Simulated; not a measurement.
# Energy ranking of Be₃OsC₂ structures

Computed with DFT PBE, scalar-relativistic, plane waves, PAW. All cells share a 420 eV cutoff and Γ-centred k meshes spaced at most about 0.3 Å⁻¹ (about 0.25 or finer for metals, 2π included). No spin polarisation.

Energies over the elements count from the elements' standard structures at the same level, with no fitted energy shifts.

All energies are static (0 K, no zero-point motion). Larger cells and other orderings weren't all tried, so the list isn't exhaustive. Spin–orbit coupling, which can matter for Os, is left out. The reference form of C is held partly by dispersion forces, which this level lacks.

Invented guesses were relaxed alike, and ends that match in structure were merged. ΔE counts from the first row. Coordination counts C atoms around Be and Os (those within 1.25 times the shortest such distance or 1.15 times the sum of covalent radii; the shortest distance is added where it is long for a bond; a slash parts the counts of unlike sites). The ends were matched against large subsets of the Crystallography Open Database and the Materials Project, so a missing match doesn't prove that a structure is unreported.

| # | reached from | type and space group | atoms | Å³/atom | coordination | ΔE (meV/atom) | gap on mesh (eV) | in databases |
| --- | --- | --- | --- | --- | --- | --- | --- | --- |
| 1 | CeAl3Pt2 type (P6/mmm) | P6/mmm (No. 191) | 6 | 7.6 | Be 4, Os 6 | 0 | 0.00 | no match |
| 2 | random cell | P6/mmm (No. 191) | 6 | 15.7 | Be 4 from 3.0 Å, Os 2 | 185 | 0.00 | no match |
| 3 | CeAl2Cu3 type (Cmmm) | Cmmm (No. 65) | 6 | 8.2 | Be 4/4 from 2.3 Å, Os 8 from 2.7 Å | 506 | 0.00 | no match |
| 4 | Ce2NiGe3 type (P-6m2) | P-6m2 (No. 187) | 6 | 9.1 | Be 6 from 2.3 Å/6 from 2.6 Å, Os 6 from 2.6 Å | 976 | 0.00 | no match |
| 5 | random cell | P6/mmm (No. 191) | 6 | 11.6 | Be 2/6 from 2.5 Å, Os 2 | 1132 | 0.00 | no match |

The lowest: Space group P6/mmm (No. 191), hexagonal, a = 4.247 Å, c = 2.918 Å. Around Be lie 4 C at 1.91 Å, 4 Be at 2.12 Å and 4 Os at 2.58 Å; Os is surrounded by 6 C at 2.45 Å, 12 Be at 2.58 Å and 2 Os at 2.92 Å; C has 6 Be at 1.91 Å, 3 Os at 2.45 Å and 3 C at 2.45 Å. Its energy over the elements is +0.51 eV/atom. The separate elements lie lower, so it is unstable against them. An observed structure of this formula, if there is one, may be missing.

```
Be Os C
1.0
     4.24653    0.00000    0.00000
    -2.12327    3.67761    0.00000
     0.00000    0.00000    2.91821
Be Os C
3 1 2
Direct
  0.00000 0.50000 0.50000
  0.50000 0.50000 0.50000
  0.50000 0.00000 0.50000
  0.00000 0.00000 0.00000
  0.66667 0.33333 0.00000
  0.33333 0.66667 0.00000
```

The second: Space group P6/mmm (No. 191), hexagonal, a = 4.592 Å, c = 5.165 Å. Be is surrounded by 4 Be at 2.30 Å, 2 Os at 2.30 Å and 4 C at 3.00 Å; Os is surrounded by 2 C at 1.93 Å and 6 Be at 2.30 Å; around C lie 1 C at 1.31 Å, 1 Os at 1.93 Å and 6 Be at 3.00 Å. Counting C atoms around Be and Os, the first has Be 4, Os 6 and the second has Be 4 from 3.0 Å, Os 2. The second holds C–C pairs (shortest 1.31 Å); in the first the shortest C–C distance is 2.45 Å. Cells relaxed within their symmetry can be saddle points. Some types were kept out of the candidates beforehand, so the set may lack a known form.
